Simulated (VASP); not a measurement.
Write the native input for VASP 6.6.1 that does the following.

```
Task                   : relaxation of the atoms
Functional             : PBE
Potentials or basis    : VASP PAW PBE potentials, release 64 (Mg, S)
Cutoff                 : 700 eV
k mesh                 : 7 × 7 × 1
Occupations            : gaussian, width 0.03 eV
Spin                   : no spin polarisation
Dipole correction      : yes
Further INCAR settings : ALGO = Normal; EDIFF = 1e-06; IBRION = 2; EDIFFG = -0.01; NSW = 90
```

The structure of MgS lies in POSCAR:

```
MgS
1.0
    3.6935015700      0.0000000000      0.0000000000
    0.0000000000      3.6935015700      0.0000000000
    0.0000000000      0.0000000000     21.8351000000
Mg S
4 4
Direct
    0.0000000000      0.0000000000      0.3205847500
    0.5000000000      0.5000000000      0.4401949200
    0.0000000000      0.0000000000      0.5598050800
    0.5000000000      0.5000000000      0.6794152500
    0.5000000000      0.5000000000      0.3205847500
    0.0000000000      0.0000000000      0.4401949200
    0.5000000000      0.5000000000      0.5598050800
    0.0000000000      0.0000000000      0.6794152500
```

The cell was built by a generator and needn't be a form met in nature.

The input as run:

INCAR

```
SYSTEM = MgS
ALGO     = Normal         ! electronic algorithm
DIPOL    = 0.5 0.5 0.500
EDIFF    = 1E-6           ! SCF threshold, eV
EDIFFG   = -0.01          ! ionic threshold
ENCUT    = 700            ! plane-wave cutoff, eV
GGA      = PE             ! functional
IBRION   = 2              ! ionic algorithm
IDIPOL   = 3            
ISIF     = 2              ! what is computed and relaxed
ISMEAR   = 0              ! smearing method
KPAR     = 2            
LASPH    = .TRUE.         ! aspherical terms in the spheres
LCHARG   = .FALSE.        ! write CHGCAR
LDIPOL   = .TRUE.       
LREAL    = .FALSE.        ! projectors in reciprocal space
LWAVE    = .FALSE.        ! write WAVECAR
NELM     = 120            ! most SCF steps
NSW      = 90             ! ionic steps
PREC     = Accurate       ! precision mode
SIGMA    = 0.03           ! smearing width, eV
```

KPOINTS

```
k-points
0
G
  7 7 1
  0 0 0
```

Potentials or basis: VASP PAW PBE potentials, release 64 (Mg, S).

Launch:

```sh
$ cat potpaw_PBE.64/Mg/POTCAR potpaw_PBE.64/S/POTCAR > POTCAR
$ mpirun -np 2 vasp_std > vasp.out
```

It gave:

```json
{
 "Energy gained by relaxing": "17.9 meV/atom",
 "Ionic steps": "7",
 "Largest force after relaxing": "0.010 eV/Å",
 "Band gap on the k mesh": "3.08 eV, indirect (least direct gap 3.21 eV)"
}
```

Wall time 6.8 min on 2 MPI ranks on Intel(R) Xeon(R) Platinum 8488C (Sapphire Rapids), on a shared host, peak memory 0.54 GiB a rank.
